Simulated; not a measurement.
Level of theory: DFT PBE, scalar-relativistic, plane waves, PAW. All cells share a 420 eV cutoff and Γ-centred k meshes spaced at most about 0.3 Å⁻¹ (about 0.25 or finer for metals, 2π included). No spin polarisation.

All energies are static (0 K, no zero-point motion).

Two forms of Sn2Sb3Te were relaxed alike.

A.

```yaml
crystal:
  lattice:
    - [4.40842, 0.00000, 0.00000]
    - [-2.20421, 3.81780, 0.00000]
    - [0.00000, 0.00000, 10.75742]
  atoms:
    - { symbol: Sn, position: [0.66667, 0.33333, 0.33524] }
    - { symbol: Sn, position: [0.33333, 0.66667, 0.66476] }
    - { symbol: Sb, position: [0.33333, 0.66667, 0.17564] }
    - { symbol: Sb, position: [0.66667, 0.33333, 0.82437] }
    - { symbol: Sb, position: [0.00000, 0.00000, 0.50000] }
    - { symbol: Te, position: [0.00000, 0.00000, 0.00000] }
```

B.

```yaml
crystal:
  lattice:
    - [4.46888, 0.00000, 0.00000]
    - [0.00000, 4.46888, 0.00000]
    - [0.00000, 0.00000, 8.95958]
  atoms:
    - { symbol: Sn, position: [0.50000, 0.00000, 0.58966] }
    - { symbol: Sn, position: [0.00000, 0.50000, 0.58966] }
    - { symbol: Sb, position: [0.50000, 0.50000, 0.27671] }
    - { symbol: Sb, position: [0.00000, 0.00000, 0.25950] }
    - { symbol: Sb, position: [0.00000, 0.00000, 0.92767] }
    - { symbol: Te, position: [0.50000, 0.50000, 0.92785] }
```

Question: Which form is favoured at zero pressure, and by what margin per atom?

Answer: A is lower, by 76 meV/atom. A has space group P-3m1 (No. 164), 30.2 Å³/atom and no gap on its mesh; B has space group P4mm (No. 99), 29.8 Å³/atom and no gap. Counting Sb or Te atoms around Sn (for each partner element, those within 1.25 times its shortest distance or 1.15 times the sum of covalent radii, where it is the nearest in units of that sum or under 1.3; the shortest distance is added where it exceeds 1.18 times the sum of covalent radii), A has Sn 6 and B has Sn 6 from 3.6 Å. B holds Sb–Sb pairs (shortest 2.97 Å); in A the shortest Sb–Sb distance is 4.32 Å. Both come from invented guesses. The lowest form computed isn't among them: it has space group P-3m1 (No. 164), 30.6 Å³/atom and lies 75 meV/atom below the best shown.

Spin–orbit coupling, which can matter for Sb and Te, is left out. Cells relaxed within their symmetry can be saddle points. Some types were kept out of the candidates beforehand, so the set may lack a known form.
